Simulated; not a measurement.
Computed with DFT PBE, scalar-relativistic, plane waves, PAW. All cells share a 420 eV cutoff and Γ-centred k meshes spaced at most about 0.3 Å⁻¹ (about 0.25 or finer for metals, 2π included). No spin polarisation.

Temperature and zero-point effects are left out.

Compare these two cells of Si2Te4S, each relaxed at this level.

A.

```xyz
7
Lattice="-3.8880 3.8880 3.3917 3.8880 -3.8880 3.3917 3.8880 3.8880 -3.3917" Properties=species:S:1:pos:R:3 pbc="T T T"
Si    3.8880    0.0000    1.6959
Si    0.0000    3.8880    1.6959
Te    2.4313    1.4141    0.0000
Te    1.4568    2.4740    3.3917
Te    2.4740   -1.4568    3.3917
Te    1.4141    5.3448    0.0000
S     0.0000    0.0000    0.0000
```

B.

```xyz
7
Lattice="5.5829 0.0000 0.0000 0.0000 5.5829 0.0000 0.0000 0.0000 7.6692" Properties=species:S:1:pos:R:3 pbc="T T T"
Si    0.0000    2.7915    3.8346
Si    2.7915    0.0000    3.8346
Te    4.2026    4.2026    2.1434
Te    1.3803    4.2026    5.5258
Te    1.3803    1.3803    2.1434
Te    4.2026    1.3803    5.5258
S     0.0000    0.0000    0.0000
```

Question: Which is lower in energy, and by how much?

Answer: A is lower, by 61 meV/atom. A has space group I4/m (No. 87), 29.3 Å³/atom and no gap on its mesh; B has space group P-42m (No. 111), 34.1 Å³/atom and no gap. Counting Si or Te atoms around S (for each partner element, those within 1.25 times its shortest distance or 1.15 times the sum of covalent radii, where it is the nearest in units of that sum or under 1.3; the shortest distance is added where it is long for a bond), A has S 4 and B has S 4 from 2.9 Å. The denser one is the lower, and pressure would at first widen the difference. Even the lower one lies +0.19 eV/atom against the reference forms of the elements (uncorrected), so neither is stable at this level. Both come from invented guesses. The lowest form computed isn't among them: it has space group C2/m (No. 12), 27.1 Å³/atom and lies 67 meV/atom below the best shown.

Spin–orbit coupling, which can matter for Te, is left out. Cells relaxed within their symmetry can be saddle points. Some candidate types were left out of the draw beforehand, so a known form may be missing.
